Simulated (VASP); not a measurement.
# AlP (zincblende): gaps by functional in VASP

```xyz
2
Lattice="0.0000 2.7393 2.7393 2.7393 0.0000 2.7393 2.7393 2.7393 0.0000" Properties=species:S:1:pos:R:3 pbc="T T T"
Al    0.0000    0.0000    0.0000
P     1.3696    1.3696    1.3696
```

All runs share this cell. Band v is the last that the valence electrons fill when counted band by band, and c is the next. A negative gap between them is a band overlap, as in a metal.

```json
{"level": "PBE", "gap (eV)": "1.60", "least direct gap (eV)": "3.22", "pressure (GPa)": "1.3"}
{"level": "r²SCAN", "gap (eV)": "1.93", "least direct gap (eV)": "3.91", "pressure (GPa)": "-0.3"}
{"level": "LDA", "gap (eV)": "1.46", "least direct gap (eV)": "3.03", "pressure (GPa)": "-2.1"}
{"level": "PBEsol", "gap (eV)": "1.46", "least direct gap (eV)": "3.12", "pressure (GPa)": "-0.3"}
```

Time and hardware: 4 timed runs behind this (inputs of 2 atoms) took 13 to 47 s of wall time each, on one MPI rank of Intel Xeon Platinum 8488C. The hosts were shared with other jobs, which can slow a run.
